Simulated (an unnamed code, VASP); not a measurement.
# Cd3Te5 in VASP and in the unnamed code

```xyz
8
Lattice="6.2000 0.0000 0.0000 0.0000 6.2000 0.0000 0.0000 0.0000 6.2000" Properties=species:S:1:pos:R:3 pbc="T T T"
Cd    3.1000    0.0000    3.1000
Cd    3.1000    3.1000    0.0000
Cd    0.0000    3.1000    3.1000
Te    0.0000    0.0000    0.0000
Te    1.5500    4.6500    4.6500
Te    4.6500    4.6500    1.5500
Te    4.6500    1.5500    4.6500
Te    1.5500    1.5500    1.5500
```

Alike in both runs: task relaxation of cell and atoms; functional PBE; k mesh 3 × 3 × 3; occupations gaussian, width 0.2 eV; no spin polarisation.

|  | VASP | unnamed code |
| --- | --- | --- |
| version | VASP 6.6.1 | unnamed code |
| potentials or method | VASP PAW PBE potentials, release 64 (Cd, Te) | scalar-relativistic, plane waves, PAW |
| plane-wave cutoff (eV) | 600 | 420 |
| valence electrons in the cell | 66 | 140 |

VASP gave:

* gap on the k mesh at the Fermi level, each at its own relaxed structure (eV): none
* relaxed volume (Å³/atom): 38.96
* relaxed cell length with the largest relative difference (Å): 6.780
* energy change over the relaxation (meV/atom): -469

Task: Estimate the unnamed code's values.

Result: gap on the k mesh at the Fermi level, each at its own relaxed structure (eV): none; relaxed volume (Å³/atom): 38.77; relaxed cell length with the largest relative difference (Å): 6.769; energy change over the relaxation (meV/atom): -464.

A gap of «none» marks a metal or a gap that the smearing closes. The two sets of potentials don't hold the same shells in valence.

Caveats: the volume moved by over 15 % (VASP). Spin-orbit coupling is left out, which matters for the levels of Te.

Run times:

|  | VASP | unnamed code |
| --- | --- | --- |
| wall time | not given | 57 s |
| run on | 1 core | 1 thread |
| processor | Intel Xeon 6975P-C (Granite Rapids) | Arm Neoverse V2 |
| launch command | `mpirun -np 1 vasp_std > vasp.out` | `dft run input.yaml --threads 1 --pin off --max-ram 2560MiB --backend cpu --events-out ev --progress --plain --runs-dir out` |

Each time is that of a single run on a shared host, so it is rough. The unnamed code's time covers its whole relaxation, of 5 steps. The unnamed code was a development build. These times show the scale of the cost.
